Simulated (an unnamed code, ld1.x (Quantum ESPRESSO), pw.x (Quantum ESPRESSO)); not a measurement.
# From atom to crystal: RRKJ potential for boron

```json
{
 "Element": "boron",
 "Generator": "ld1.x (Quantum ESPRESSO) 7.5",
 "Type": "norm-conserving RRKJ (Kleinman–Bylander form)",
 "Functional": "LDA (PW92)",
 "Relativity": "scalar-relativistic",
 "Frozen core": "[He]",
 "Valence charge": "3",
 "Reference configuration": "2s2 2p1",
 "Partial waves": "2p (bound): rc 2.00 bohr; 3d channel at 0.4 Ry: rc 1.85 bohr; 2s (bound): rc 1.25 bohr",
 "Local potential": "the s channel",
 "Core correction": "none",
 "rho0": "0.02"
}
```

Crystal test: sc B in pw.x 7.5, no spin, 17³ k-points, Fermi–Dirac smearing 0.01 Ry, cutoffs 70/280 Ry. The reference is all-electron LAPW (unnamed code) with the same functional, mesh and smearing; V0 and B0 come from Birch–Murnaghan fits to the pressures at five volumes. Errors are pseudo minus all-electron; Δ is the rms difference of the E(V) curves that follow from these fits, minima aligned, over ±6 % about the mean V0. Mesh and smearing are coarse, so the numbers serve the comparison and aren't converged zero-temperature values; the lattice is a test structure that the element need not adopt.

```json
{"V (Å³/atom)": "6.193", "P all-electron (GPa)": "12.68", "P pseudo (GPa)": "8.25"}
{"V (Å³/atom)": "6.356", "P all-electron (GPa)": "5.37", "P pseudo (GPa)": "1.43"}
{"V (Å³/atom)": "6.519", "P all-electron (GPa)": "-1.14", "P pseudo (GPa)": "-4.65"}
{"V (Å³/atom)": "6.682", "P all-electron (GPa)": "-6.94", "P pseudo (GPa)": "-10.07"}
{"V (Å³/atom)": "6.845", "P all-electron (GPa)": "-12.11", "P pseudo (GPa)": "-14.91"}
```

All-electron: a0 = 1.865 Å (V0 = 6.49 Å³/atom), B0 = 249.7 GPa.

Pseudopotential: mean pressure error (GPa): -3.57; a0 (Å): 1.856; a0 error (%): -0.50; B0 error (%): -1.5; Δ (meV/atom): 5.3. The largest radius (2.00 bohr) exceeds half the bond length (1.77 bohr), so the spheres overlap, which is one possible source of error among others.

At the middle volume, how do free energy and pressure move when the wave cutoff is lowered (ecutrho kept at four times it)?

```csv
cutoff (Ry),shift of F (meV/atom),shift of P (GPa)
32,+19.8,+0.03
42,+16.5,-0.24
56,+5.6,-0.41
```

The run at the middle volume (165 k-points, 5 iterations) took about 2.8 s on one core of a shared host (Neoverse-V1, 32 threads, 247 GiB, load 20).
